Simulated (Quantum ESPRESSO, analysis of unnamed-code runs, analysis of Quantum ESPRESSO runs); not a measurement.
# Li on a Zn site in ZnO: charge-transition level, PBE (Quantum ESPRESSO), part 2 of 4

How near does this set-up come to the measured charge-transition level? Subject: Li on a Zn site in ZnO. Set-up: PBE, GBRV 1.5 PBE, 32-site cell, PBE lattice, k: the single point 1/4 1/4 1/4 then 2x2x2 shifted, started with the impurity moved along one bond, dielectric constants 3.7 and 8.5 (handbook). The model is a cell of 32 host atoms with 1 Zn taken out and 1 Li put in. The level is the Fermi energy at which two charge states have equal formation energy, after a correction for the images of the charge. A local or semilocal functional is the cheapest first rung.

Quantum ESPRESSO 7.5; PBE, GBRV 1.5 PBE, 32-site cell, PBE lattice, k: the single point 1/4 1/4 1/4 then 2x2x2 shifted, started with the impurity moved along one bond, dielectric constants 3.7 and 8.5 (handbook).

So far: The starting structure; Relaxation, charge 0.

## 3. Single point, charge 0

The relaxed structure is kept, and the final numbers are taken at the final level and k-points.

This step: Quantum ESPRESSO plane-wave DFT, PBE, GBRV 1.5 PBE potentials; single point of a defect supercell.

pw.in

```
&CONTROL
  calculation = 'scf'
  prefix = 'pwscf'
  outdir = './tmp'
  pseudo_dir = './pseudo'
  tprnfor = .true.
  disk_io = 'low'
/
&SYSTEM
  ibrav = 0
  nat = 32
  ntyp = 3
  ecutwfc = 45
  ecutrho = 360
  nbnd = 204
  occupations = 'smearing'
  smearing = 'fd'
  degauss = 0.00073499
  nspin = 2
  starting_magnetization(1) = 0.025
  starting_magnetization(2) = 0.0833
  starting_magnetization(3) = 0.1667
  tot_magnetization = 1
  nosym = .true.
/
&ELECTRONS
  conv_thr = 3d-08
  electron_maxstep = 100
  mixing_beta = 0.3
/
ATOMIC_SPECIES
Zn    65.3800 zn_pbe_v1.uspp.F.UPF
O     15.9990 o_pbe_v1.2.uspp.F.UPF
Li     6.9400 li_pbe_v1.4.uspp.F.UPF
CELL_PARAMETERS angstrom
   6.5616149739    0.0000000000    0.0000000000
  -3.2808074869    5.6825253113    0.0000000000
   0.0000000000    0.0000000000   10.5930620368
ATOMIC_POSITIONS crystal
Zn     0.1666927874    0.3361539935    0.2541990077
Zn     0.3342135748    0.1651500754   -0.0010554812
[... 1 atom line left out ...]
O      0.1686673294    0.3326594024    0.4398889150
Zn     0.1682446854    0.3405358391    0.7460800199
Zn     0.3312497006    0.1644794775    0.4984607609
[... 2 atom lines left out ...]
Zn     0.1663673126    0.8335621452    0.2532125881
[... 2 atom lines left out ...]
O      0.1635420250    0.8355334053    0.4393384896
Zn     0.1683618492    0.8333479140    0.7466983466
Li     0.3336783758    0.6651322189    0.5039546709
O      0.3333911769    0.6687477690    0.6902723714
[... 9 atom lines left out ...]
Zn     0.6640853564    0.8339743361    0.2538811810
[... 2 atom lines left out ...]
O      0.6665497277    0.8305164755    0.4397422074
Zn     0.6612551415    0.8334078920    0.7464948330
[... 2 atom lines left out ...]
O      0.6682274960    0.8328907352    0.9386726856
K_POINTS automatic
2 2 2 1 1 1
```

pp_potential.in

```
&INPUTPP
  prefix = 'pwscf'
  outdir = './tmp'
  filplot = 'potential.dat'
  plot_num = 11
/
&PLOT
  nfile = 1
  filepp(1) = 'potential.dat'
  iflag = 3
  output_format = 6
  fileout = 'potential.cube'
/
```

Launch:

```bash
> OMP_NUM_THREADS=1 mpirun -n 4 pw.x -nk 2 -in pw.in > pw.out
> OMP_NUM_THREADS=1 mpirun -n 4 pp.x -in pp_potential.in > pp_potential.out
```

What it wrote:

```text
[banner, memory and clock lines left out]
          URL

     bravais-lattice index     =            0
     lattice parameter (alat)  =      12.3997  a.u.
     unit-cell volume          =    2665.4481 (a.u.)^3
     number of atoms/cell      =           32
     number of atomic types    =            3
     number of electrons       =       399.00 (up: 200.00, down: 199.00)
     number of Kohn-Sham states=          204
     kinetic-energy cutoff     =      45.0000  Ry
     charge density cutoff     =     360.0000  Ry
     scf convergence threshold =      3.0E-08
     mixing beta               =       0.3000
     number of iterations used =            8  plain     mixing
     Exchange-correlation=  SLA  PW   PBX  PBC
                           (   1   4   3   4   0   0   0)

     celldm(1)=  12.399655  celldm(2)=   0.000000  celldm(3)=   0.000000
     celldm(4)=   0.000000  celldm(5)=   0.000000  celldm(6)=   0.000000

     crystal axes: (cart. coord. in units of alat)
               a(1) = (   1.000000   0.000000   0.000000 )
               a(2) = (  -0.500000   0.866025   0.000000 )
               a(3) = (   0.000000   0.000000   1.614399 )

     reciprocal axes: (cart. coord. in units 2 pi/alat)
               b(1) = (  1.000000  0.577350 -0.000000 )
               b(2) = (  0.000000  1.154701  0.000000 )
               b(3) = (  0.000000 -0.000000  0.619426 )

     PseudoPot. # 1 for Zn read from file:
     zn_pbe_v1.uspp.F.UPF
     Pseudo is Ultrasoft, Zval = 20.0
     Generated by new atomic code, or converted to UPF format
     Using radial grid of  943 points,  6 beta functions with:
                l(1) =   0
                l(2) =   0
                l(3) =   1
                l(4) =   1
                l(5) =   2
                l(6) =   2
     Q(r) pseudized with  8 coefficients,  rinner =    1.100   1.100   1.100
                                                       1.100   1.100

     PseudoPot. # 2 for O  read from file:
     o_pbe_v1.2.uspp.F.UPF
     Pseudo is Ultrasoft + core correction, Zval =  6.0
     Generated by new atomic code, or converted to UPF format
     Using radial grid of  737 points,  5 beta functions with:
                l(1) =   0
                l(2) =   0
                l(3) =   1
                l(4) =   1
                l(5) =   2
     Q(r) pseudized with  8 coefficients,  rinner =    0.900   0.900   0.900
                                                       0.900   0.900

     PseudoPot. # 3 for Li read from file:
     li_pbe_v1.4.uspp.F.UPF
     Pseudo is Ultrasoft, Zval =  3.0
     Generated by new atomic code, or converted to UPF format
     Using radial grid of  751 points,  5 beta functions with:
                l(1) =   0
                l(2) =   0
                l(3) =   0
                l(4) =   1
                l(5) =   1
     Q(r) pseudized with 10 coefficients,  rinner =    1.150   1.150   1.150

     atomic species   valence    mass     pseudopotential
     Zn               20.00    65.38000     Zn( 1.00)
     O                 6.00    15.99900     O ( 1.00)
     Li                3.00     6.94000     Li( 1.00)

     Starting magnetic structure
     atomic species   magnetization
     Zn              0.025
     O               0.083
     Li              0.167

     No symmetry found

   Cartesian axes

     site n.     atom                  positions (alat units)
         1        Zn     tau(   1) = (  -0.0013842   0.2911179   0.4103785  )
         2        Zn     tau(   2) = (   0.2516385   0.1430242  -0.0017040  )
         3        O      tau(   3) = (   0.2487582   0.1450453   0.3054454  )
         4        O      tau(   4) = (   0.0023376   0.2880915   0.7101560  )
         5        Zn     tau(   5) = (  -0.0020232   0.2949127   1.2044705  )
         6        Zn     tau(   6) = (   0.2490100   0.1424434   0.8047144  )
         7        O      tau(   7) = (   0.2498483   0.1456117   1.1130625  )
         8        O      tau(   8) = (   0.0015481   0.2877868   1.5151233  )
         9        Zn     tau(   9) = (  -0.2504138   0.7218860   0.4087860  )
        10        Zn     tau(  10) = (   0.0026074   0.5760377  -0.0028897  )
        11        O      tau(  11) = (  -0.0014700   0.5783935   0.3039048  )
        12        O      tau(  12) = (  -0.2542247   0.7235932   0.7092674  )
        13        Zn     tau(  13) = (  -0.2483121   0.7217005   1.2054688  )
        14        Li     tau(  14) = (   0.0011123   0.5760214   0.8135837  )
        15        O      tau(  15) = (  -0.0009827   0.5791526   1.1143748  )
        16        O      tau(  16) = (  -0.2490493   0.7212041   1.5156977  )
        17        Zn     tau(  17) = (   0.4987240   0.2896696   0.4034511  )
        18        Zn     tau(  18) = (   0.7533324   0.1428623  -0.0014254  )
        19        O      tau(  19) = (   0.7494918   0.1450457   0.3054676  )
        20        O      tau(  20) = (   0.5017275   0.2874255   0.7106388  )
        21        Zn     tau(  21) = (   0.4993199   0.2898834   1.2079751  )
        22        Zn     tau(  22) = (   0.7564326   0.1401640   0.8022113  )
        23        O      tau(  23) = (   0.7503635   0.1450059   1.1120883  )
        24        O      tau(  24) = (   0.5014500   0.2878990   1.5159530  )
[...]
Magnetic moment per site  (integrated on atomic sphere of radius R)
     atom   1 (R=0.123)  charge= 17.3623  magn=  0.0153
     atom   2 (R=0.123)  charge= 17.3658  magn=  0.0086
     atom   3 (R=0.123)  charge=  5.3484  magn=  0.0352
     atom   4 (R=0.123)  charge=  5.3417  magn=  0.0901
     atom   5 (R=0.123)  charge= 17.3644  magn=  0.0142
     atom   6 (R=0.123)  charge= 17.3603  magn=  0.0273
     atom   7 (R=0.123)  charge=  5.3542  magn=  0.0382
     atom   8 (R=0.123)  charge=  5.3549  magn=  0.0293
     atom   9 (R=0.123)  charge= 17.3630  magn=  0.0153
     atom  10 (R=0.123)  charge= 17.3652  magn=  0.0097
[...]
atom  28 (R=0.123)  charge=  5.3411  magn=  0.0908
     atom  29 (R=0.123)  charge= 17.3646  magn=  0.0143
     atom  30 (R=0.123)  charge= 17.3604  magn=  0.0275
     atom  31 (R=0.123)  charge=  5.3539  magn=  0.0384
     atom  32 (R=0.123)  charge=  5.3553  magn=  0.0292

     End of self-consistent calculation

 ------ SPIN UP ------------

          k = 0.2500 0.4330 0.1549 ( 13581 PWs)   bands (ev):

  -115.8544-115.8490-115.8482-115.8362-115.8344-115.8332-115.7828-115.7826
  -115.7608-115.7599-115.7587-115.7572-115.7378-115.7345-115.7324 -70.0512
   -70.0483 -70.0461 -70.0460 -70.0427 -70.0398 -70.0388 -70.0380 -70.0372
   -70.0350 -70.0333 -70.0326 -70.0268 -70.0260 -70.0250 -70.0243 -70.0229
   -70.0227 -69.9814 -69.9806 -69.9765 -69.9762 -69.9638 -69.9636 -69.9624
   -69.9606 -69.9577 -69.9577 -69.9545 -69.9536 -69.9501 -69.9475 -69.9433
   -69.9410 -69.9383 -69.9381 -69.9374 -69.9372 -69.9354 -69.9339 -69.9251
   -69.9242 -69.9148 -69.9060 -69.9036 -34.8721  -9.8497  -9.6860  -9.6480
    -9.6259  -9.5282  -9.4882  -9.4555  -9.3974  -9.3863  -9.3612  -9.3350
    -9.3145  -9.0280  -9.0091  -8.9278  -8.8676   1.8460   1.8540   1.8719
     1.9050   1.9203   1.9322   1.9847   2.0229   2.0446   2.0833   2.1358
     2.1550   2.1720   2.1767   2.2172   2.2343   2.2782   2.2840   2.2900
[...]
10.7478  11.6431  12.0598  12.1550

          k = 0.2500 0.4330-0.1549 ( 13581 PWs)   bands (ev):

  -115.8544-115.8490-115.8482-115.8362-115.8344-115.8332-115.7828-115.7826
  -115.7608-115.7599-115.7587-115.7572-115.7378-115.7345-115.7324 -70.0512
[...]
10.7481  11.6427  12.0599  12.1542

          k = 0.2500-0.1443 0.1549 ( 13582 PWs)   bands (ev):

  -115.8544-115.8490-115.8482-115.8362-115.8344-115.8332-115.7828-115.7826
  -115.7608-115.7599-115.7587-115.7572-115.7378-115.7345-115.7324 -70.0511
[...]
9.7832  10.9428  12.3123  12.4551

          k = 0.2500-0.1443-0.1549 ( 13582 PWs)   bands (ev):

  -115.8544-115.8490-115.8482-115.8362-115.8344-115.8332-115.7828-115.7826
  -115.7608-115.7599-115.7587-115.7572-115.7378-115.7345-115.7324 -70.0511
[...]
9.7831  10.9415  12.3168  12.4456

 ------ SPIN DOWN ----------

          k = 0.2500 0.4330 0.1549 ( 13581 PWs)   bands (ev):

  -115.8358-115.8341-115.8293-115.8217-115.8199-115.8169-115.7570-115.7566
  -115.7363-115.7351-115.7314-115.7189-115.7158-115.6891-115.6868 -70.0325
[...]
10.7854  11.6840  12.0870  12.1798

          k = 0.2500 0.4330-0.1549 ( 13581 PWs)   bands (ev):

  -115.8358-115.8341-115.8293-115.8217-115.8199-115.8169-115.7570-115.7566
  -115.7363-115.7351-115.7314-115.7189-115.7158-115.6891-115.6868 -70.0325
[...]
10.7856  11.6837  12.0871  12.1791

          k = 0.2500-0.1443 0.1549 ( 13582 PWs)   bands (ev):

  -115.8358-115.8341-115.8293-115.8217-115.8199-115.8169-115.7570-115.7566
  -115.7363-115.7351-115.7314-115.7189-115.7158-115.6891-115.6868 -70.0325
[...]
9.8105  10.9769  12.3417  12.4719

          k = 0.2500-0.1443-0.1549 ( 13582 PWs)   bands (ev):

  -115.8358-115.8341-115.8293-115.8217-115.8199-115.8169-115.7570-115.7566
  -115.7363-115.7351-115.7314-115.7189-115.7158-115.6891-115.6868 -70.0325
[...]
4.2983   4.3901   4.4690   4.5537   4.7873   4.9267   5.0969   5.2166
     5.4132   5.4596   5.5151   5.6793   5.7533   5.8700   5.9307   6.0446
     6.1023   6.1600   6.2413   6.2880   6.3090   6.4802   6.5271   6.5435
     6.6628   6.6771   6.6930   6.7056   6.7364   6.7791   6.8018   6.8207
     6.8752   6.9912   7.0456   7.1162   7.2613   7.3743   7.5111   7.6292
     9.8102  10.9756  12.3459  12.4628

     the spin up/dw Fermi energies are     8.5554    7.4532 ev

!    total energy              =   -7455.54030289 Ry
     estimated scf accuracy    <       0.00000002 Ry
     smearing contrib. (-TS)   =      -0.00001773 Ry
     internal energy E=F+TS    =   -7455.54028516 Ry

     The total energy is F=E-TS. E is the sum of the following terms:
     one-electron contribution =   -6318.88871010 Ry
     hartree contribution      =    3312.18414109 Ry
     xc contribution           =    -754.24448226 Ry
     ewald contribution        =   -3694.59123390 Ry

     total magnetization       =     1.00 Bohr mag/cell
     absolute magnetization    =     1.16 Bohr mag/cell

     convergence has been achieved in  16 iterations

     Forces acting on atoms (cartesian axes, Ry/au):

     atom    1 type  1   force =     0.00143501    0.00064585    0.00190978
     atom    2 type  1   force =    -0.00165016    0.00044009    0.00337660
     atom    3 type  2   force =     0.00077630    0.00062474   -0.00322875
     atom    4 type  2   force =    -0.00252617   -0.00205627    0.00077787
     atom    5 type  1   force =     0.00366178   -0.00061897    0.00075276
     atom    6 type  1   force =    -0.00241010   -0.00083573   -0.00239667
     atom    7 type  2   force =    -0.00187617    0.00135409    0.00025695
     atom    8 type  2   force =     0.00023837   -0.00038403   -0.00213776
     atom    9 type  1   force =    -0.00054423    0.00065353    0.00510189
     atom   10 type  1   force =    -0.00258804    0.00153373    0.00285506
[...]
atom   28 type  2   force =     0.00010674    0.00397270    0.00048314
     atom   29 type  1   force =     0.00245998   -0.00287773    0.00018838
     atom   30 type  1   force =     0.00017462    0.00276227   -0.00263526
     atom   31 type  2   force =    -0.00229676    0.00030228    0.00084375
     atom   32 type  2   force =     0.00052348   -0.00001009   -0.00185252

     Total force =     0.019049     Total SCF correction =     0.000606
```

Numbers from this step:

- total moment: 1.000 μB
- integral of the absolute spin density: 1.158 μB

(Part 2 of 4 ends here.)

[Logs are printed without paths, hosts, clocks, repeated set-up lines and the standing remarks that a program may print on its own settings, such as how far it seeks lower states.]

[Hosts, paths, dates, database ids (printed as entryN), source tags and the programs' standing remarks are cut or masked in the printed files.]

[For some hosts the program warned that the k-mesh of the response run may be too coarse for force constants and the static dielectric constant; such warnings are not shown here.]
